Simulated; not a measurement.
In₂SbAs polymorphs, one row open

Computed with an electronic-structure code, DFT PBE, scalar-relativistic, plane waves, PAW. Settings: cutoff 420 eV, Γ-centred meshes spaced at most about 0.3 Å⁻¹, and about 0.25 Å⁻¹ or finer for metals (2π included), Gaussian smearing. No spin polarisation.

Temperature and zero-point effects are left out. Rows are sorted by volume; energies count from the lowest form computed. Coordination counts As or Sb atoms around In (for each partner element, those within 1.25 times its shortest distance or 1.15 times the sum of covalent radii, where it is the nearest in units of that sum or under 1.3; a plus sign parts groups by distance over the sum of covalent radii; a slash parts the counts of unlike sites). The table shows 6 of 7 forms computed.

```
row   form             source  atoms  coordination  V (Å³/atom)  gap on mesh (eV)  ΔE (meV/atom)
  1   Amm2           invented      4          In 2         27.7                 0            219
  2   Amm2           invented      4        In 4+1         29.4                 0              ?
  3  P-4m2           invented      4          In 4         33.0                 0              0
  4   P3m1           invented      4          In 4         33.0                 0             13
  5    R3m  Materials Project      4          In 4         33.0                 0              3
  6  P-6m2           invented      4        In 2/6         36.5                 0            595
```

The cell of row 2:

```
In Sb As
1.0
     3.80168    0.00000    0.00000
     0.00000    4.95368    3.12217
     0.00000   -4.95368    3.12217
In Sb As
2 1 1
Direct
  0.50000 0.36426 0.72537
  0.50000 0.72537 0.36426
  0.50000 0.10455 0.10455
  0.00000 0.77118 0.77118
```

Question: Estimate the missing energy, and say where the row ranks.

Answer: 274 meV/atom, which puts it above row 1 and below row 6. Counting As or Sb atoms around In, row 2 has In 4+1 and the lowest form (row 3) has In 4.

The lowest form is an invented cell; the lowest one relaxed from a database has Sb and As ordered on zinc blende sites, space group R3m (No. 160) and lies 3 meV/atom higher.

These runs have no spin–orbit coupling, which can matter for Sb. The zero gap of P-4m2, R3m, P3m1 may come from the functional, which often closes small gaps. Cells relaxed within their symmetry can be saddle points. Some structure types and database cells were kept out of the candidates from the start, so a known form may be missing.
